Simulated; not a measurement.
# Sc3Al2N5: competing structures

These are results of DFT PBE, scalar-relativistic, plane waves, PAW, not measurements. All cells share a 420 eV cutoff and Γ-centred k meshes spaced at most about 0.3 Å⁻¹ (2π included). No spin polarisation.

Energies over the elements count from the elements' standard structures at the same level (N₂ as a molecule), with no fitted energy shifts.

These are static total energies at zero pressure. Larger cells and other orderings weren't all tried, so the list isn't exhaustive. Kohn–Sham gaps at this level usually fall short of measured ones.

Invented guesses were relaxed alike, and ends that match in structure were merged. ΔE counts from the first row. Coordination counts N atoms around Al and Sc (those within 1.25 times the shortest such distance or 1.15 times the sum of covalent radii, 1.27 where that leaves under three). The ends were matched against large subsets of the Crystallography Open Database and the Materials Project, so a missing match doesn't prove that a structure is unreported.

```
#                          reached from  type and space group  atoms  Å³/atom  coordination  ΔE (meV/atom)  gap on mesh (eV)  in databases
1  Sc and Al ordered on rock salt sites        R-3m (No. 166)     10     10.3    Sc 6, Al 6              0              0.52      no match
2  Sc and Al ordered on rock salt sites      I4/mmm (No. 139)     10     10.4    Sc 6, Al 6              8              0.15      no match
3  Sc and Al ordered on rock salt sites      I4/mmm (No. 139)     10     10.4    Sc 6, Al 6             68              0.35      no match
```

The lowest: Space group R-3m (No. 166), trigonal, a = 3.084 Å, c = 37.445 Å. Sc on a site of symmetry 3m has 6 N at 2.22 Å, 3 Al at 3.03 Å and 9 Sc at 3.08–3.19 Å; around Sc on a site of symmetry -3m lie 6 N at 2.22 Å, 6 Al at 3.04 Å and 6 Sc at 3.08 Å; Al has 6 N at 2.11 Å and 6 Sc at 3.03–3.04 Å; N on a site of symmetry 3m has 3 Al at 2.11 Å and 3 Sc at 2.22 Å; N on a second site of symmetry 3m has 3 Al at 2.11 Å and 3 Sc at 2.22 Å; 1 more site not described. Its energy over the elements is −1.541 eV/atom. It lies below the elements, which doesn't yet make it stable against other compounds or structures. An observed structure of this formula, if there is one, may be missing.

```cif
data_structure
_symmetry_space_group_name_H-M 'R-3m:H'
_symmetry_Int_Tables_number 166
_cell_length_a 3.0835
_cell_length_b 3.0835
_cell_length_c 37.4451
_cell_angle_alpha 90.000
_cell_angle_beta 90.000
_cell_angle_gamma 120.000
_cell_volume 308.33
loop_
_atom_site_label
_atom_site_type_symbol
_atom_site_symmetry_multiplicity
_atom_site_Wyckoff_symbol
_atom_site_fract_x
_atom_site_fract_y
_atom_site_fract_z
_atom_site_occupancy
Sc1 Sc 6 c 0.00000 0.00000 0.29797 1
Sc2 Sc 3 b 0.33333 0.66667 0.16667 1
Al1 Al 6 c 0.66667 0.33333 0.23238 1
N1 N 6 c 0.33333 0.66667 0.26269 1
N2 N 6 c 0.00000 0.00000 0.20200 1
N3 N 3 a 0.00000 0.00000 0.00000 1
```

The second: Space group I4/mmm (No. 139), tetragonal, a = 3.118 Å, c = 21.436 Å. Sc on a site of symmetry 4mm is surrounded by 6 N at 2.13–2.29 Å, 4 Al at 3.02 Å and 8 Sc at 3.12–3.18 Å; Sc on a site of symmetry 4/mmm is surrounded by 6 N at 2.20–2.31 Å and 12 Sc at 3.12–3.18 Å; Al has 1 N at 1.93 Å, 1 N at 2.06 Å, 4 N at 2.21 Å, 8 Al at 2.97–3.12 Å and 4 Sc at 3.02 Å; N on a site of symmetry 4/mmm has 6 Sc at 2.20–2.29 Å; 2 more sites not described. Counting N atoms around Al and Sc, the first and the second both have Sc 6, Al 6. Cells relaxed within their symmetry can be saddle points.

Space group I4/mmm (No. 139). a = 3.118 Å, b = 3.118 Å, c = 21.436 Å, α = 90.00°, β = 90.00°, γ = 90.00°
```csv
atom,site,symmetry,x,y,z
Sc,4e,4mm,0.5000,0.5000,0.3930
Sc,2b,4/mmm,0.5000,0.5000,0.0000
Al,4e,4mm,0.5000,0.5000,0.2035
N,2a,4/mmm,0.0000,0.0000,0.0000
N,4e,4mm,0.5000,0.5000,0.1076
N,4e,4mm,0.0000,0.0000,0.2064
```

Some structure types and database cells were kept out of the candidates from the start, so a known form may be missing.
